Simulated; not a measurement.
Structures of Hf3Cl: which is lowest?

Plane-wave DFT with scalar-relativistic PAW potentials, cutoff 420 eV, Γ-centred meshes chosen by cell and gap, Gaussian smearing with energies taken to zero width. Every cell was relaxed (cell and atoms) in a run of its own, within the symmetry of its start. Functional: PBE.

Relaxed structures (starts from databases or built by putting these elements on another compound's sites):
A. P6/mmm, 4 atoms in the computed cell, a = 4.966 Å, c = 4.617 Å; sites (symmetry × multiplicity) Hf -6m2 × 2 + 6/mmm × 1, Cl 6/mmm × 1; start: built
B. Pm-3m, 4 atoms in the computed cell, a = 4.756 Å; sites (symmetry × multiplicity) Hf 4/mm.m × 3, Cl m-3m × 1; start: built

Q: Rank them by energy. Could pressure change the order?

A:
```tsv
structure	group	E − E(lowest) (meV/atom)	V (Å³/atom)	gap on mesh (eV)
A	P6/mmm	0.0	24.66	0.00
B	Pm-3m	105	26.90	0.00
```

A is lowest, 105 meV/atom under B. The lowest is also the densest of these, so pressure wouldn't bring one of the others in at first order. Other structures may lie lower than all of these, and vibrations aren't counted.

Spin-orbit coupling is left out, which matters for the bands of heavy elements. Spin polarisation was left out, and a magnetic state may lie lower.

Run times: of two timed runs behind this (PBE cell relaxation; inputs of 4 atoms), the shorter took 58 s of wall time and the longer 96 s, on one thread of Intel Xeon Platinum 8488C (Sapphire Rapids). The hosts were shared, so the times are rough. The program was a development build.
